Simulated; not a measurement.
Two states of Sr2CuMoO6

```xyz
20
Lattice="2.6717 8.0152 -4.1419 5.3434 0.0000 0.0000 -2.6717 2.6717 4.1419" Properties=species:S:1:pos:R:3 pbc="T T T"
O     0.0000    5.3434    1.8729
O     2.6717    8.0152   -2.2689
O     2.6717    2.6717    2.2689
O     5.3434    5.3434   -1.8729
Sr    0.0000    2.6717    2.0709
Sr    2.6717    5.3434   -2.0709
Sr    2.6717    5.3434    2.0709
Sr    5.3434    8.0152   -2.0709
O     1.1061    1.5346    0.0000
O     1.1061    6.8781    0.0000
O     3.8088    1.1061    0.0000
O     3.8088    6.4495    0.0000
O     4.2373    3.8088    0.0000
O     4.2373    9.1522    0.0000
O     1.5346    4.2373    0.0000
O     1.5346    9.5808    0.0000
Cu    2.6717    2.6717    0.0000
Cu    2.6717    8.0152    0.0000
Mo    0.0000    0.0000    0.0000
Mo    0.0000    5.3434    0.0000
```

Level: PBE, with U = 6.48 eV and J = 0.44 eV on Cu d, U = 3.27 eV and J = 0.77 eV on Mo d (all-electron-ortho-atomic projectors); 420 eV; 2×4×4 (shifted by 0.5, 0.5, 0.5 steps) mesh; fermi-dirac occupations (width 0.1 eV); the program, fixed geometry. The cell carries a charge of +2 e on a uniform background.

State A: Cu17 up, Cu18 down (collinear spin). State B: Cu17 up, Cu18 up (collinear spin).

Which state is lower, and how do they differ?

State B is lower by 2.4 meV an atom at zero smearing; in free energy at this smearing B lies -1.1 meV an atom from A. So small a gap isn't resolved on this mesh where a state is a metal.

```
state  free energy (meV/atom)  largest moment in a small sphere (μB)  net moment (μB/cell)  gap on mesh (eV)  pressure (GPa)  largest force (eV/Å)
    A                     1.1                                   0.62                  0.00             metal             n/a                  1.07
    B                     0.0                                   0.64                  1.82             metal             n/a                  1.03
```

Origin: a known structure type with other elements, at an estimated volume, so it need not be a known compound. Caveats: the k mesh is coarse if the cell is a metal; charged cell with a uniform background.

Of two timed runs behind this (inputs of 20 atoms), the shorter took 2.2 min of wall time and the longer 3.1 min, on 4 threads (processor not recorded). The program was a development build.
